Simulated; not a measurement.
Input

```yaml
crystal:
  lattice:
    - [-2.9984756505, 2.9984756505, 1.6371677052]
    - [2.9984756505, -2.9984756505, 1.6371677052]
    - [2.9984756505, 2.9984756505, -1.6371677052]
  atoms:
    - { symbol: Tl, position: [0.0, 0.0, 0.0] }
    - { symbol: Tl, position: [0.75, 0.25, 0.5] }
hamiltonian:
  xc: pbe
  pseudopotentials:
    kind: paw
    paw:
      Tl: "pseudopotentials/Tl.paw"
basis:
  ecutwfc: 420
  fft_grid_basis: typed
kpoints:
  mp_grid: { grid: [11, 11, 8], shift: [0, 0, 0] }
magnetization:
  spin_polarized: false
scf:
  occupations: { method: fermi_dirac, width: 0.1 }
relax:
  max_steps: 60
  f_tol: 0.01
  cell: {}
```

Output

```
Warning: crystal.symmetry: narrowed to the stabiliser of the k-point mesh — unitary ops 16 → 4; excluded 12 operations that carry a point of the 11×11×8 mesh (shift [0, 0, 0]) off the mesh (the run samples exactly the mesh kpoints.mp_grid names, as under crystal.symmetry.detect: false, and its converged state has the mesh's symmetry, not the crystal's; ε∞, the Born charges and the force constants of a linear response (`dielectric:` by the response, `phonons.method: dfpt`) are averaged over those of the crystal's operations that the state keeps within a tolerance, where `mesh_tensors`, `unaveraged_element` or `gamma_mean_max_change_ev_ang2` stands beside them; a row that `dielectric.field_direction` solves alone is averaged likewise, with nothing beside; a Γ-centred mesh of equal divisions is mapped onto itself by every operation and keeps the whole group, as does a half-shifted one under kpoints.further_shifts: images)
Engine: dft, x86_64-unknown-linux-gnu
Pseudopotentials: kind: paw
Pseudopotential: Tl, paw, valence charge 13, recommended cutoff 420 eV (normal) 
Functional definition: PBE
  parameter kappa = 0.804
  parameter beta = 0.06672455060314922
  exchange = pbe_x(kappa = kappa, mu = beta*pi^2/3)
  correlation = pbe_c(beta = beta)
Crystal: 2 atoms, lattice volume = 58.878 Å³
Basis set: ecut = 420 eV, 1157 PW (Γ), exchange–correlation on 64×64×64 points (8 copies of the dense FFT grid, shifted against one another)
Bands: 17, of which v1, the nominal top of the filled ones, is band 13 counted from 1 (12 counted from 0)
Symmetry: 4 space group operations
k-points: 270 of 968
Non-local potential: Tl, projectors of the file, l = 0: 2, l = 1: 2, l = 2: 2, l = 3: 1
PAW form: soft (Blöchl's): semilocal exchange-correlation on the pseudo side does not see the compensation charge
PAW one-centre angular grid: Tl, 590 points (default); XC on 64 Gauss nodes
Initial density: superposition of atomic densities (neutral atoms: chi_scale 0, normalization atom), corrected by the library's trained network
Initial wavefunctions: pseudopotential atomic-orbital guess
Functional: x = pbe(κ = 0.804, μ = 0.2195149727645171), c = pbe(β = 0.06672455060314922)
SCF iter   1: F=—  HF=-22888.049792 eV  |F-HF|=—  |Δ(HF+E_count)|=         —  Δρ=8.23e-4  dr2=3.27e-4  ethr=1.77e-3  ⟨swp⟩=5.7  Hψ=22756  notcnv=0
SCF iter   2: F=—  HF=-22888.047963 eV  |F-HF|=—  |Δ(HF+E_count)|=   1.83e-3  Δρ=3.66e-4  dr2=6.12e-5  ethr=1.26e-6  ⟨swp⟩=2.3  Hψ=9738  notcnv=0
SCF iter   3: F=—  HF=-22888.047990 eV  |F-HF|=—  |Δ(HF+E_count)|=   2.71e-5  Δρ=1.25e-4  dr2=8.44e-6  ethr=2.35e-7  ⟨swp⟩=2.8  Hψ=8130  notcnv=0
SCF iter   4: F=—  HF=-22888.047994 eV  |F-HF|=—  |Δ(HF+E_count)|=   4.46e-6  Δρ=2.77e-5  dr2=4.29e-7  ethr=3.25e-8  ⟨swp⟩=2.0  Hψ=8117  notcnv=0
iter 5 did not close the SCF: its close was put off for the readings that it lacked (scf_convergence_deferred on its scf_iter line)
SCF iter   5: F=-22888.047994 eV  HF=-22888.047994 eV  |F-HF|=7.52e-9  |Δ(HF+E_count)|=   7.22e-8  Δρ=5.01e-6  dr2=1.61e-8  ethr=1.65e-9  ⟨swp⟩=3.0  Hψ=8281  notcnv=0
SCF iter   6: F=-22888.047994 eV  HF=-22888.047994 eV  |F-HF|=3.49e-10  |Δ(HF+E_count)|=   9.63e-9  Δρ=1.15e-6  dr2=8.16e-10  ethr=6.18e-11  ⟨swp⟩=2.0  Hψ=14285  notcnv=0
SCF 1 converged in 6 iterations: F = -22888.047994 eV  dr2 = 8.16e-10
relax step   1: F+E_penalty+E_count = -22888.04799446 eV  Δ(F+E_penalty+E_count) = +0.000e0 eV  max|allowed force component| = 3.085e-3 eV/Å  Δτ_max = 0.0000 Å  P = +4.050 GPa  Ω = 58.878 Å³  (6 SCF iters, dr2 threshold 1.00e-7 eV, accepted)
...
SCF iter   4: F=—  HF=-22888.266108 eV  |F-HF|=—  |Δ(HF+E_count)|=   2.90e-9  Δρ=1.37e-6  dr2=1.00e-9  ethr=5.87e-11  ⟨swp⟩=2.3  Hψ=6082  notcnv=0
SCF iter   5: F=—  HF=-22888.266108 eV  |F-HF|=—  |Δ(HF+E_count)|=  6.04e-10  Δρ=2.36e-7  dr2=5.11e-11  ethr=3.86e-12  ⟨swp⟩=3.0  Hψ=8256  notcnv=0
SCF iter   6: F=-22888.266108 eV  HF=-22888.266108 eV  |F-HF|=3.64e-12  |Δ(HF+E_count)|=  1.82e-11  Δρ=6.22e-8  dr2=4.43e-12  ethr=1.00e-12  ⟨swp⟩=5.0  Hψ=18463  notcnv=0
SCF 25 converged in 6 iterations: F = -22888.266108 eV  dr2 = 4.43e-12
relax step  25: F+E_penalty+E_count = -22888.26610801 eV  Δ(F+E_penalty+E_count) = -3.985e-7 eV  max|allowed force component| = 3.708e-4 eV/Å  Δτ_max = 0.0001 Å  P = -0.003 GPa  Ω = 63.047 Å³  energy of the carried Pulay correction = -1.425e-5 eV  (6 SCF iters, accepted)
iter 1 solved again at ethr=3.96e-8 eV; its pass at ethr=3.10e-3 eV (dr2=1.03e-5 eV) is discarded
SCF iter   1: F=—  HF=-22888.266121 eV  |F-HF|=—  |Δ(HF+E_count)|=         —  Δρ=1.26e-5  dr2=1.26e-8  ethr=3.96e-8  ⟨swp⟩=3.0  Hψ=35407  notcnv=0
SCF iter   2: F=—  HF=-22888.266121 eV  |F-HF|=—  |Δ(HF+E_count)|=   5.87e-7  Δρ=6.66e-6  dr2=3.53e-9  ethr=4.84e-11  ⟨swp⟩=2.8  Hψ=8238  notcnv=0
SCF iter   3: F=-22888.266121 eV  HF=-22888.266121 eV  |F-HF|=1.46e-11  |Δ(HF+E_count)|=   3.51e-8  Δρ=1.34e-7  dr2=2.66e-12  ethr=1.00e-12  ⟨swp⟩=4.1  Hψ=24450  notcnv=0
SCF 26 converged in 3 iterations: F = -22888.266121 eV  dr2 = 2.66e-12
relax step  26: F+E_penalty+E_count = -22888.26612083 eV  Δ(F+E_penalty+E_count) = -1.281e-5 eV  max|allowed force component| = 3.690e-4 eV/Å  Δτ_max = 0.0000 Å  P = -0.003 GPa  Ω = 63.047 Å³  stress off target by 9.30e-3 GPa  SCF on the basis re-selected at this cell (its energy is not comparable with the rows above)  (3 SCF iters)
basis re-selected at this cell: Δ(F+E_penalty+E_count) = -1.281e-5 eV, ΔP = -0.000 GPa vs the last step (what re-selecting the basis moved, of the pressure what is left beyond the Pulay correction that the steps carried, after the strain that the cell walked since its last selection, with what the two solves' SCF thresholds leave and, on support functions, any second-order correction that the steps lacked; it is no measure of the basis error at this ecutwfc). This SCF's stress stands 9.30e-3 GPa from its target on what of the cell is left free (relax.cell.stress_tol is 5.00e-2 GPa) and its largest allowed force component is 3.69e-4 eV/Å (relax.f_tol is 1.00e-2 eV/Å): within both
SCF converged after 3 iterations
Free energy (F): -22888.266121 eV
Harris-Foulkes:  -22888.266121 eV  (|F-HF|=1.46e-11)
Internal energy: -22888.225178 eV  (E = F + TS)
E sigma→0 (E₀):  -22888.245649 eV
Entropy (-TS):   -0.040943 eV (-20.471 meV/atom)
Fermi energy:    9.124820 eV
--- Per-component energies (eV) ---
  E_band       = -16.403618
  E_kinetic    = 666.198470
  E_local      = -1867.056806  (includes V_loc(G=0)·N_el)
  E_nonlocal   = 634.240895
  E_hartree    = 689.474406
  E_xc         = -460.904399
  E_vxc        = -283.496702  (∫ρ·V_xc dr)
  E_paw        = -20328.143424  (= ΣΔE_a)
  E_vpaw       = -545.238379  (= ΣTr[D̂ρ^β])
  E_aug_tail   = 0.000067  (compensation charges beyond the density's cutoff)
  E_ewald      = -2222.034390
  E_smearing   = -0.040943  (= −TS)
  E_closure    = 0.000000  (closes the sum)
  Σ components = -22888.266121   (vs F -22888.266121, Δ=0.00e0)
--- Forces (eV/Å), atoms counted from 1 ---
  atom   1  Tl    -0.00036903     0.00036903     0.00000000
  atom   2  Tl     0.00036903    -0.00036903    -0.00000000
  max |Σ_I F_I| component: 0.00e0 eV/Å
--- Stress (GPa, compression-positive) ---
       -0.000456      -0.001147      -0.000594
       -0.001147      -0.000456      -0.000594
       -0.000594      -0.000594      -0.009207
  P = ⅓ Tr σ = -0.0034 GPa (-0.034 kbar)
--- Relaxed structure (23 steps of the walk, 21 accepted, 3 SCFs on fresh bases) ---
  F+E_penalty+E_count = -22888.26612083 eV   max|allowed force component| = 3.690e-4 eV/Å   (the final SCF, on the basis selected at the relaxed cell)
  cell:  # Å, volume = 63.0471 Å³
    - [-4.166604355762714, 4.1215323319156285, 1.6848486526102495]
    - [4.1215323319156285, -4.166604355762714, 1.6848486526102495]
    - [2.2810848136026225, 2.2810848136026225, -1.7673981468343205]
  atoms:
    - { symbol: Tl, position: [-0.0013992860564510342, 0.0013992860564510342, 0.0] }
    - { symbol: Tl, position: [0.751399286056451, 0.2486007139435489, 0.4999999999999999] }
```

Timing: the PBE relaxation behind this (2 atoms in its input) took 9.3 min of wall time on one thread (processor not recorded). The program was a development build.
